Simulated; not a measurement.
The calculation used an electronic-structure code, DFT PBE, scalar-relativistic, plane waves, PAW. The screen uses 420 eV, coarse Γ-centred meshes (up to 0.6 Å⁻¹ on the start cell), Gaussian smearing of 0.15 eV, tolerances of 0.08 eV/Å and 0.8 GPa and 16 steps at most, with the symmetry of each start kept. No spin polarisation. Energies are free energies per atom, good to about 0.1 eV/atom between metallic cells, end volumes are rough, and groups of ends are read at 0.1 Å.

Two trial cells of Sc₂GaBiO₂, not yet relaxed:

A.

```
Sc Ga Bi O
1.0
     4.04547    0.00000    0.00000
    -2.02273    3.50348    0.00000
     0.00000    0.00000    8.61136
Sc Ga Bi O
2 1 1 2
Direct
  0.00000 0.00000 0.69660
  0.00000 0.00000 0.30340
  0.66667 0.33333 0.00000
  0.00000 0.00000 0.00000
  0.33333 0.66667 0.44400
  0.33333 0.66667 0.55600
```

B.

```
Sc Ga Bi O
1.0
    -1.97741    1.97741    5.45137
     1.97741   -1.97741    5.45137
     1.97741    1.97741   -5.45137
Sc Ga Bi O
2 1 1 2
Cartesian
  0.0000 1.9774 2.7257
  1.9774 0.0000 2.7257
  0.0000 0.0000 0.0000
  0.0000 0.0000 5.4514
  0.0000 0.0000 1.6678
  0.0000 0.0000 9.2349
```

Question: Which is lower as given, and which after relaxing?

Answer: As given, B is lower by 2.56 eV/atom. Relaxed, B is lower by 0.98 eV/atom, so the order holds. A goes from P-6m2 at 20.3 Å³/atom to P-6m2 at 23.0 Å³/atom and gains 2.43 eV/atom. B goes from I4/mmm at 14.2 Å³/atom to I4/mmm at 17.8 Å³/atom and gains 0.85 eV/atom. The closest pair in A goes from O–O at 0.96 Å to Ga–Bi and Sc–O at 2.34 Å. The closest pair in B goes from Ga–O at 1.67 Å to Sc–O at 2.15 Å. At the end: counting O atoms around Bi, Ga and Sc (those within 1.25 times the shortest such distance or 1.15 times the sum of covalent radii; a plus sign parts nearer from farther groups; the shortest distance is added where it is long for a bond), A has Sc 3, Ga 6 from 3.9 Å, Bi 6 from 3.9 Å and B has Sc 4, Ga 2 from 2.6 Å, Bi 2+8 from 3.3 Å. The lowest end among all the guesses of this search lies 0.19 eV/atom under the better of the two.

These runs have no spin–orbit coupling, which can matter for Bi.

Cost: of two of the runs behind this (PBE cell relaxation; inputs of 6 atoms), the shorter took 1.8 min of wall time and the longer 2.6 min, on one thread of Intel Xeon at 2.5 GHz (Skylake/Cascade Lake). Launch command: `dft run input.yaml --threads 1 --pin off --max-ram 2560MiB --backend cpu --events-out ev --progress --plain --runs-dir out`. The hosts were shared with other jobs. The program was a development build.
